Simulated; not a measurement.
All numbers below come from DFT PBE, scalar-relativistic, plane waves, PAW. All cells share a 420 eV cutoff and Γ-centred k meshes spaced about 0.3 Å⁻¹ or finer (0.25 for metals, 2π included). No spin polarisation.

Relaxed structures of Rb2PbS2, with energies over the first row. Coordination counts S atoms around Pb and Rb (those within 1.25 times the shortest such distance or 1.15 times the sum of covalent radii; a plus sign parts nearer from farther groups; the shortest distance is added where it is long for a bond).

```tsv
#	form	sites	V (Å³/atom)	coordination	ΔE (meV/atom)
1	Immm	Rb 4j; Pb 2a; S 4h	35.0	Rb 4+2, Pb 4	0
2	P-3m1	Rb 2d; Pb 1a; S 2d	33.7	Rb 3, Pb 6 from 3.2 Å	6
```

A further structure, relaxed alike:

```xyz
5
Lattice="2.3429 1.3527 10.2039 -2.3429 1.3527 10.2039 0.0000 -2.7053 10.2039" Properties=species:S:1:pos:R:3 pbc="T T T"
Rb    0.0000    0.0000    7.1051
Rb    0.0000    0.0000   23.5066
Pb    0.0000    0.0000    0.0000
S     0.0000    0.0000   11.7970
S     0.0000    0.0000   18.8148
```

Problem. Place it among the others.

Solution. It is the highest, 21 meV/atom above row 1, with space group R-3m (No. 166) and 38.8 Å³/atom. Counting S atoms around Pb and Rb, this cell has Rb 3, Pb 6 from 3.1 Å and row 1 has Rb 4+2, Pb 4. Rb has 3 S at 3.10 Å; Pb has 6 S at 3.14 Å; S has 3 Rb at 3.10 Å and 3 Pb at 3.14 Å.

These runs have no spin–orbit coupling, which can matter for Pb. With atoms moved at random, row 2 (by 147 meV/atom) fell into a lower structure. Row 1 and the further cell had no clear such test and can be saddle points.

Run times: 3 of the runs behind this (PBE cell relaxation; inputs of 5 atoms) took 26 s to 3.4 min of wall time each, on one thread of Arm Neoverse V1. Launch command: `dft run input.yaml --threads 1 --pin off --max-ram 2560MiB --backend cpu --events-out ev --progress --plain --runs-dir out`. The hosts were shared, so the times are rough. The program was a development build.
